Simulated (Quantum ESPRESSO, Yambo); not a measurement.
# Excitons of MgO (Periclase) on ever denser meshes, part 2 of 4

How far does the k mesh set the exciton binding of MgO (Periclase)?

Quantum ESPRESSO 7.5 and Yambo 5.3.0; PBE and many-body steps on it, plane waves. Known limits of the many-body steps: not at the basis limit; coarse k mesh; bindings not settled in the k mesh.

So far. Step 4 (Screening and self-energy, 4×4×4 mesh, 50 bands …): The gap on the mesh goes from 4.73 eV to 6.88 eV, a correction of +2.15 eV. Step 5 (Empty states on the mesh, 4×4×4 mesh, 16 bands): On this mesh the gap is 4.733 eV.

The database entry behind the starting cell differs from later determinations by our own check (about 0.1 % long), so it need not match the best structure at ambient conditions.

**7. Excitons**

Optical absorption needs the electron-hole interaction, solved here in a basis of vertical transitions on the mesh.

This step: Bethe-Salpeter equation on PBE with a scissors shift, plane waves, norm-conserving pseudopotentials.

Input file bse3.in:

```
optics
bss
bse
em1s
dipoles
rim_cut
RandQpts= 1000000
RandGvec= 1 RL
Chimod= "HARTREE"
BSKmod= "SEX"
BSEmod= "resonant"
BSSmod= "d"
BSENGexx= 20 Ry
BSENGBlk= 4 Ry
% BSEQptR
 1 | 1 |
%
% BSEBands
 6 | 12 |
%
% BEnRange
 0 | 9 | eV
%
% BDmRange
 0.1 | 0.1 | eV
%
BEnSteps= 181
% BLongDir
 1 | 0 | 0 |
%
% BndsRnXs
 5 | 16 |
%
NGsBlkXs= 4 Ry
% LongDrXs
 1 | 1 | 1 |
%
% KfnQP_E
 2.149 | 1.0 | 1.0 |
%
WRbsWF
FFTGvecs= 34 Ry
```

The run is started by

```
$ OMP_NUM_THREADS=1 mpirun -n 4 yambo -F bse3.in -J bse3 -C bse3 > bse3.log
```

Output:

```text
 Yambo, version 5.3.0

 [02] CORE Variables Setup
 =========================

  [... cell, symmetries and grids as in the set-up ...]

  [02.05] Energies & Occupations
  ==============================

  [X] === General ===
  [X] Electronic Temperature                        :  0.000000  0.000000 [eV K]
  [X] Bosonic    Temperature                        :  0.000000  0.000000 [eV K]
  [X] Finite Temperature mode                       : no
  [X] El. density                                   :  0.85343E+24 [cm-3]
  [X] Fermi Level                                   :  8.010858 [eV]

  [X] === Gaps and Widths ===
  [X] Conduction Band Min                           :  4.733020 [eV]
  [X] Valence Band Max                              :  0.000000 [eV]
  [X] Filled Bands                                  :   8
  [X] Empty Bands                                   :   9  16
  [X] Direct Gap                                    :  4.733020 [eV]
  [X] Direct Gap localized at k                     :  1
  [X] Indirect Gap                                  :  4.733020 [eV]
  [X] Indirect Gap between kpts                     :  1  1
  [X] Last valence band width                       :  1.746697 [eV]
  [X] 1st conduction band width                     :  6.928393 [eV]

 [03] Transferred momenta grid and indexing
 ==========================================

 [BZ sampling] Q-grid is User defined and/or read from the database

 IBZ Q-points                                      :   8
 BZ  Q-points                                      :   64

 K/Q-points units:
 rlu = crystal or reduced units; cc = cartesian coordinates; iku = interal k-units

 Q [1]          [rlu]:  0.000000  0.000000  0.000000
 Q [2]          [rlu]:  0.15368E-17  0.15368E-17  0.25000
 Q [3]          [rlu]: -0.30736E-17 -0.30736E-17 -0.50000
 Q [4]          [rlu]:  0.94682E-17  0.25000      0.25000
 Q [5]          [rlu]: -0.96335E-17  0.25000      0.50000
 Q [6]          [rlu]: -0.30736E-17  0.25000     -0.25000
 Q [7]          [rlu]: -0.18936E-16 -0.50000     -0.50000
 Q [8]          [rlu]:  0.250000 -0.500000 -0.250000

  [03.01] X + BSE indexes
  =======================

   [03.01.01] Sigma indexes
   ========================

 [04] Coloumb potential Random Integration (RIM)
 ===============================================

  [04.01] RIM initialization
  ==========================

  * Diagonal components only detected *

  8 x (sBL volume)        :  0.245077 [a.u.]
  sBZ random points       :  1000000
  Points outside the sBZ  :   7968281
  RL volume               :  1.960614 [a.u.]
  Integrated volume       :  1.968419 [a.u.]

  [04.02] RIM integrals
  =====================

  Gamma point sphere radius             :  0.113514 [a.u.]
  Points outside the sphere             :   800476
  [Int_sBZ(q=0) 1/q^2]*(Vol_sBZ)^(-1/3) =:  7.776341
                                 should be <:  7.795600

  Summary of Coulomb integrals for non-metallic bands |Q|[au] RIM/Bare

  Q [1] 0.100000E-4 0.997530 * Q [2] 0.341411 1.068930
  Q [4] 0.394228 1.068679 * Q [6] 0.557523 1.029814
  Q [5] 0.653753 1.023420 * Q [3] 0.682823 1.020347
  Q [7] 0.788456 1.016896 * Q [8] 0.881520 1.013834

 [WARNING] [BS] User bands 6-12 break level degeneracy

 [05] External/Internal QP corrections
 =====================================

 [QP_apply] Action to be applied: USER defined scissor

  [05.01]  QP corrections report
  ==============================

  [K+QP] === General ===
  [K+QP] Electronic Temperature                     :  0.000000  0.000000 [eV K]
  [K+QP] Bosonic    Temperature                     :  0.000000  0.000000 [eV K]
  [K+QP] Finite Temperature mode                    : no
  [K+QP] El. density                                :  0.85343E+24 [cm-3]
  [K+QP] Fermi Level                                :  0.000000 [eV]

  [K+QP] === Gaps and Widths ===
  [K+QP] Conduction Band Min                        :  6.882020 [eV]
  [K+QP] Valence Band Max                           :  0.000000 [eV]
  [K+QP] Filled Bands                               :   8
  [K+QP] Empty Bands                                :   9  16
  [K+QP] Direct Gap                                 :  6.882020 [eV]
  [K+QP] Direct Gap localized at k                  :  1
  [K+QP] Indirect Gap                               :  6.882020 [eV]
  [K+QP] Indirect Gap between kpts                  :  1  1
  [K+QP] Last valence band width                    :  1.746697 [eV]
  [K+QP] 1st conduction band width                  :  6.928393 [eV]

  [coarse-grid] Minimum Bare Gap        [ev]:  4.733020
  [coarse-grid] Minimum Gap Correction  [ev]:  2.149000

  Eqp @ K [1]
   -72.3744     -39.1241     -39.1241     -39.1241     -17.1706    -0.181497E-5 -0.877582E-6   0.00000
    6.88202  18.08771  18.08771  18.08771  21.84933  23.86277  23.86277  26.40321
  Eqp @ K [2]
  -72.37012 -39.16587 -39.12850 -39.12850 -16.57068  -2.63104  -0.33020  -0.33020
    9.23573  14.76288  18.87881  18.87881  22.40532  22.40533  24.15377  30.04967
  Eqp @ K [3]
  -72.36588 -39.20781 -39.13247 -39.13247 -15.86255  -4.57273  -0.63381  -0.63381
   10.06239  14.72252  18.47162  18.47162  23.11952  24.80729  24.80730  30.67160
  Eqp @ K [4]
[...]
Eqp @ K [5]
[...]
11.86553  13.72615  15.44336  19.79362  20.99461  26.80421  29.04853  30.35550
  [... 2 further k-points ...]
  Eqp @ K [8]
  -72.36311 -39.17366 -39.17366 -39.15421 -15.57709  -2.90973  -2.90973  -1.74670
   13.81041  13.81041  14.30195  17.66707  24.15396  24.15396  28.70268  31.29189

 [06] Dipoles
 ============

  [06.01] Setup: observables and procedures
  =========================================

  [WARNING] [r,Vnl^pseudo] included in position and velocity dipoles.

  [WARNING] In case H contains other non local terms, these are neglected

 [07] Static Dielectric Matrix
 =============================

 [WR./bse3//ndb.em1s]------------------------------------------------------------
  Brillouin Zone Q/K grids (IBZ/BZ)                :    8   64    8   64
  RL vectors                                       :   459 [WF]
  Coulomb cutoff potential                         : none
  Electronic Temperature                           :  0.000000 [K]
  Bosonic    Temperature                           :  0.000000 [K]
  Static diel. fun.  energies                      : Perdew, Burke & Ernzerhof(X)+Perdew, Burke & Ernzerhof(C)
  wavefunctions                                    : Perdew, Burke & Ernzerhof(X)+Perdew, Burke & Ernzerhof(C)
  Global Gauge                                     : length
  X matrix size                                    :  27
  X band range                                     :   5  16
  X e/h energy range                               : -1.000000 -1.000000 [eV]
  X Time ordering                                  : T
  X Hxc Kernel                                     : HARTREE
  X Drude frequency                                :  0.000000  0.000000
  X poles                                          :  100.0000 [o/o]
  RL vectors in the sum                            :   459
  [r,Vnl] included                                 : yes
  Field direction                                  :  0.577350E-5  0.577350E-5  0.577350E-5
  BZ energy Double Grid                            : no
  BZ energy DbGd points                            : 0
  BZ Q point size factor                           : -1.000000
  X Optical Averaged directions                    : none

 [08] Bethe Salpeter Equation driver
 ===================================

  [08.01] Bethe Salpeter Equation @q1
  ===================================

   [08.01.01] Transition pre-analysis @q1
   ======================================

   [08.01.02] Transition Groups build-up @q1
   =========================================

   [BSK] Transition groups (total):  16
   [BSK] Size (resonant):   768
   [BSK]         (total):   768
   [BSK] N. of matrices :  1

   [08.01.03] Loading Dipoles @q1
   ==============================

   [08.01.04] Independent Particles properties @q1
   ===============================================

   ==========================================================

   [BSE] Exchange components :  229
   [BSE] Correlation components :   27  181

    [08.01.05.01] Screened interaction header I/O
    =============================================

    [08.01.05.02] Main kernel loop
    ==============================

    [08.01.05.03] Wave-Function Phases
    ==================================

    [BSE] WF phases found       :  21.65179 [o/o]

   [08.01.06] BSE solver(s) @q1
   ============================

   [08.01.07] Diago Solver @q1
   ===========================

 [11] Game Over & Game summary
```

On 4 MPI ranks of Arm Neoverse V1, shared host.

Numbers from this step:

- transitions in the window: 768
- direct gap of the transition levels: 6.882 eV
- lowest state: 5.795 eV
- first strong exciton (over a fiftieth of the strongest listed): 5.795 eV
- binding of the lowest state below the direct gap: 1.087 eV
- Coulomb term of one mesh cell: 1.214 eV

The binding is 0.90 times the screened Coulomb term of one mesh cell (1.21 eV), so it is not shown settled.

The lowest state lies at 5.795 eV, 1.087 eV under the direct gap.

Lines within 3 meV are set at the lowest of them, and the highest group, which the list may cut short, is left out. Lines of the exciton spectrum (strongest = 100):

| position (eV) | lines merged | strength, relative |
| --- | --- | --- |
| 5.795 | 3 | 36 |
| 8.119 | 3 | 100 |
| 8.436 | 3 | 0.0 |
| 8.479 | 2 | 0.0 |
| 8.551 | 3 | 0.0 |
| 8.573 | 2 | 0.0 |
| 8.596 | 3 | 0.0 |
| 9.568 | 3 | 37 |

The ε₂ has structure finer than the step of the table below, so its rows give means over 0.5 eV, whole bins alone (the curve runs from 0 to 9 eV). Peaks (eV: height): BSE 5.80: 10.6, 8.10: 28.7; no electron-hole interaction 6.90: 4.86.

Field along x; broadening 0.1 eV; transition window only. Limits: finite bands, cutoff and mesh; coarse k mesh; exciton not shown settled in the k mesh. Table of ε₂ by photon energy; means over each step:

| photon energy (eV) | BSE | no electron-hole interaction |
| --- | --- | --- |
| 0.5 | 0.0146 | 0.00816 |
| 1.0 | 0.0167 | 0.00900 |
| 1.5 | 0.0194 | 0.0100 |
| 2.0 | 0.0229 | 0.0112 |
| 2.5 | 0.0276 | 0.0127 |
| 3.0 | 0.0344 | 0.0146 |
| 3.5 | 0.0449 | 0.0170 |
| 4.0 | 0.0631 | 0.0204 |
| 4.5 | 0.102 | 0.0253 |
| 5.0 | 0.230 | 0.0334 |
| 5.5 | 2.14 | 0.0494 |
| 6.0 | 3.81 | 0.0959 |
| 6.5 | 0.383 | 0.530 |
| 7.0 | 0.362 | 2.25 |
| 7.5 | 0.984 | 0.211 |
| 8.0 | 13.2 | 0.133 |
| 8.5 | 3.14 | 0.190 |

The program warns that the window of bands cuts a degenerate level, which breaks the symmetry of states and spectrum.

**8. Triplet (no exchange term)**

bse4.in, as its differences from bse3.in of step 7:

```diff
@@ -12,3 +12,3 @@
 BSSmod= "d"
-BSENGexx= 20 Ry
+BSENGexx= 1 RL
 BSENGBlk= 4 Ry
```

The run is started by

```
$ OMP_NUM_THREADS=1 mpirun -n 4 yambo -F bse4.in -J bse4,bse3_W -C bse4 > bse4.log
```

Output:

```text
 Yambo, version 5.3.0

 [02] CORE Variables Setup
 =========================

  [... cell, symmetries and grids as in the set-up ...]

  [02.05] Energies & Occupations
  ==============================

  [X] === General ===
  [X] Electronic Temperature                        :  0.000000  0.000000 [eV K]
  [X] Bosonic    Temperature                        :  0.000000  0.000000 [eV K]
  [X] Finite Temperature mode                       : no
  [X] El. density                                   :  0.85343E+24 [cm-3]
  [X] Fermi Level                                   :  8.010858 [eV]

  [X] === Gaps and Widths ===
  [X] Conduction Band Min                           :  4.733020 [eV]
  [X] Valence Band Max                              :  0.000000 [eV]
  [X] Filled Bands                                  :   8
  [X] Empty Bands                                   :   9  16
  [X] Direct Gap                                    :  4.733020 [eV]
  [X] Direct Gap localized at k                     :  1
  [X] Indirect Gap                                  :  4.733020 [eV]
  [X] Indirect Gap between kpts                     :  1  1
  [X] Last valence band width                       :  1.746697 [eV]
  [X] 1st conduction band width                     :  6.928393 [eV]

 [03] Transferred momenta grid and indexing
 ==========================================

 IBZ Q-points                                      :   8
 BZ  Q-points                                      :   64

 K/Q-points units:
 rlu = crystal or reduced units; cc = cartesian coordinates; iku = interal k-units

 Q [1]          [rlu]:  0.000000  0.000000  0.000000
 Q [2]          [rlu]:  0.15368E-17  0.15368E-17  0.25000
 Q [3]          [rlu]: -0.30736E-17 -0.30736E-17 -0.50000
[...]
[K+QP] === Gaps and Widths ===
  [K+QP] Conduction Band Min                        :  6.882020 [eV]
  [K+QP] Valence Band Max                           :  0.000000 [eV]
  [K+QP] Filled Bands                               :   8
  [K+QP] Empty Bands                                :   9  16
  [K+QP] Direct Gap                                 :  6.882020 [eV]
  [K+QP] Direct Gap localized at k                  :  1
  [K+QP] Indirect Gap                               :  6.882020 [eV]
  [K+QP] Indirect Gap between kpts                  :  1  1
  [K+QP] Last valence band width                    :  1.746697 [eV]
  [K+QP] 1st conduction band width                  :  6.928393 [eV]

  [coarse-grid] Minimum Bare Gap        [ev]:  4.733020
  [coarse-grid] Minimum Gap Correction  [ev]:  2.149000

  Eqp @ K [1]
   -72.3744     -39.1241     -39.1241     -39.1241     -17.1706    -0.181497E-5 -0.877582E-6   0.00000
    6.88202  18.08771  18.08771  18.08771  21.84933  23.86277  23.86277  26.40321
  Eqp @ K [2]
  -72.37012 -39.16587 -39.12850 -39.12850 -16.57068  -2.63104  -0.33020  -0.33020
[...]
Eqp @ K [3]
[...]
Eqp @ K [4]
[...]
Eqp @ K [5]
[...]
[... 2 further k-points ...]
  Eqp @ K [8]
  -72.36311 -39.17366 -39.17366 -39.15421 -15.57709  -2.90973  -2.90973  -1.74670
   13.81041  13.81041  14.30195  17.66707  24.15396  24.15396  28.70268  31.29189

 [06] Dipoles
 ============

  [06.01] Setup: observables and procedures
  =========================================

  [WARNING] [r,Vnl^pseudo] included in position and velocity dipoles.

  [WARNING] In case H contains other non local terms, these are neglected

 [07] Static Dielectric Matrix
 =============================

    [08.01.05.02] Main kernel loop
    ==============================

    [08.01.05.03] Wave-Function Phases
    ==================================

    [BSE] WF phases found       :  21.65179 [o/o]

   [08.01.06] BSE solver(s) @q1
   ============================

   [08.01.07] Diago Solver @q1
   ===========================

 [11] Game Over & Game summary
```

Hardware: 4 MPI ranks.

The lowest triplet lies at 5.713 eV; without spin-orbit coupling triplets are dark, so no spectrum is read.

The program warns that the window of bands cuts a degenerate level, which breaks the symmetry of states and spectrum.

**9. Empty states on the mesh, 6×6×6 mesh, 16 bands**

This step: Quantum ESPRESSO 7.5; DFT, PBE, plane waves, norm-conserving pseudopotentials.

Input file pw.in:

```
&control
  calculation = 'nscf'
  prefix = 'x'
  outdir = 'o'
  pseudo_dir = 'pseudo'
/
&system
  ibrav = 0
  nat = 2
  ntyp = 2
  ecutwfc = 76.0
  nbnd = 16
  force_symmorphic = .true.
/
&electrons
  conv_thr = 1e-9
  electron_maxstep = 80
  diago_full_acc = .true.
  diago_thr_init = 5e-6
/
ATOMIC_SPECIES
  Mg 24.305 Mg.upf
  O 15.999 O.upf
CELL_PARAMETERS angstrom
  -0.0000000000 2.1085000000 2.1085000000
  2.1085000000 0.0000000000 2.1085000000
  2.1085000000 2.1085000000 0.0000000000
ATOMIC_POSITIONS crystal
  Mg 0.0000000000 0.0000000000 0.0000000000
  O 0.5000000000 0.5000000000 0.5000000000
K_POINTS automatic
  6 6 6 0 0 0
```

The run is started by

```
$ OMP_NUM_THREADS=1 mpirun -n 4 pw.x -nk 4 -in pw.in > pw.out
```

Output:

```text
[banner, memory and clock lines left out]
Program PWSCF v.7.5 starts

     Atomic positions and unit cell read from directory:
     o/x.save/

     Message from routine setup:
     using ibrav=0 with symmetry is DISCOURAGED, use correct ibrav instead

     G-vector sticks info

     bravais-lattice index     =            0
     lattice parameter (alat)  =       5.6349  a.u.
     unit-cell volume          =     126.5166 (a.u.)^3
     number of atoms/cell      =            2
     number of atomic types    =            2
     number of electrons       =        16.00
[...]
k = 0.1179 0.1179-0.1179 (  1417 PWs)   bands (ev):

   -64.3614 -31.1344 -31.1156 -31.1156  -8.8706   6.5186   7.8421   7.8421
    14.1574  21.5515  24.4988  24.4988  28.3387  28.3387  30.2818  33.3058

          k = 0.2357 0.2357-0.2357 (  1411 PWs)   bands (ev):

   -64.3572 -31.1762 -31.1197 -31.1197  -8.2226   4.3775   7.5259   7.5259
    15.6852  20.3350  24.6261  24.6261  29.0512  29.0512  29.4886  37.2507

          k =-0.3536-0.3536 0.3536 (  1404 PWs)   bands (ev):

     [... further k-points ...]

     highest occupied, lowest unoccupied level (ev):     8.0109   12.7439

     XML data file, pseudopotentials, collected wavefunctions
```

The job ended after 1 s (4 MPI ranks; peak memory 0.05 GiB).

This step gave:

```
gap                                                           : 4.733 eV
k of the valence top                                          : 0, 0, 0
k of the conduction bottom                                    : 0, 0, 0
least direct gap                                              : 4.733 eV
k points computed                                             : 16
lowest point of the top converged band, above the valence top : 24.25 eV
```

On this mesh the gap is 4.733 eV.

**10. Conversion and set-up**

This step: Yambo 5.3.0; conversion and set-up on PBE, plane waves, norm-conserving pseudopotentials.

The run is started by

```
$ (cd o/x.save; p2y > p2y.log; mv SAVE ../..); yambo > setup.log
```

Output:

```text
 Yambo, version 5.3.0

 [02] CORE Variables Setup
 =========================

  [02.01] Unit cells
  ==================

  Cell kind             :  FCC
  Atoms in the cell     :  Mg  O
  number of Mg atoms    :  1
  number of O  atoms    :  1

  List of atomic masses
  Mass of Mg    :  24.30500
  Mass of O     :  15.99900

  List of atomic coordinates    : [cc]
  Mg1       :  0.000000  0.000000  0.000000  order 1
  O1       :  3.984488  3.984488  3.984488  order 2

  Alat factors          :  3.984488  3.984488  3.984488 [a.u.]
  Direct lattice volume :  126.5166 [a.u.]
[...]
Q [ 1]         [rlu]:  0.000000  0.000000  0.000000
 Q [ 2]         [rlu]:  0.72302E-17 -0.20525E-16  0.16667
 Q [ 3]         [rlu]:  0.14460E-16 -0.41051E-16  0.33333
[...]
Q [ 8]         [rlu]: -0.30736E-17  0.16667     -0.33333
 Q [ 9]         [rlu]:  0.13295E-16  0.16667     -0.16667
 Q [10]         [rlu]:  0.12624E-16  0.33333      0.33333
     [... 4 further rows ...]
 Q [15]         [rlu]:  0.166667  0.333333 -0.333333
 Q [16]         [rlu]:  0.166667 -0.500000 -0.333333

  [03.01] X indexes
  =================

   [03.01.01] Sigma indexes
   ========================

 [06] Game Over & Game summary
```

On 1 MPI rank.

(Part 2 of 4 ends here.)

[Paths, hosts, dates, memory and timing lines, banners, echoed tables and standing remarks are left out of the program output.]

[Logs are printed without paths, hosts, clocks, repeated set-up lines and the standing remarks that a program may print on its own settings, such as how far it seeks lower states.]

[Runs of the session that timed out or met a known fault of the program may be left out.]

[Hosts, paths, dates, database ids (printed as entryN), source tags and the programs' standing remarks are cut or masked in the printed files.]
